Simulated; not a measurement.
Method: DFT PBE, scalar-relativistic, plane waves, PAW, and for the lanthanide a 4f-in-core norm-conserving potential. Settings: cutoff 660 eV, Γ-centred meshes spaced at most about 0.3 Å⁻¹, and about 0.25 Å⁻¹ or finer for metals (2π included), Gaussian smearing. No spin polarisation.

Temperature and zero-point effects are left out.

**Question.** Which of these relaxed structures of Pr₂F is the lowest in energy?
1.

```
Pr F
1.0
     3.60388    0.00000    0.00000
    -1.80194    3.12105    0.00000
     0.00000    0.00000    7.99848
Pr F
2 1
Cartesian
  0.0000 0.0000 6.2910
  0.0000 0.0000 1.7075
  0.0000 0.0000 3.9992
```

2.

```
Pr F
1.0
     0.00000    3.35213    3.35213
     3.35213    0.00000    3.35213
     3.35213    3.35213    0.00000
Pr F
2 1
Direct
  0.25000 0.25000 0.25000
  0.75000 0.75000 0.75000
  0.00000 0.00000 0.00000
```

**Answer.** 1. The other, cell 2, lies 0.44 eV/atom higher. Forms: cell 1 P6/mmm; cell 2 anti-fluorite type, Fm-3m. Counting F atoms around Pr (those within 1.25 times the shortest such distance or 1.15 times the sum of covalent radii, 1.27 where that leaves under three): cell 1 has Pr 1; cell 2 has Pr 4. Both come from invented guesses. The lowest form computed isn't among them: it has the cuprite type, space group Pn-3m (No. 224), 28.8 Å³/atom and lies 0.31 eV/atom below the best shown.

In P6/mmm, Fm-3m an odd number of valence electrons (the lanthanide is held trivalent, its 4f shell in the core) allows no gap without spin; another valence of the lanthanide, a larger cell or a magnetic state could open one. Cells relaxed within their symmetry can be saddle points. Some candidate types were left out of the draw beforehand, so a known form may be missing.

The lanthanide is trivalent by construction, without f bands, f moments or other valences.
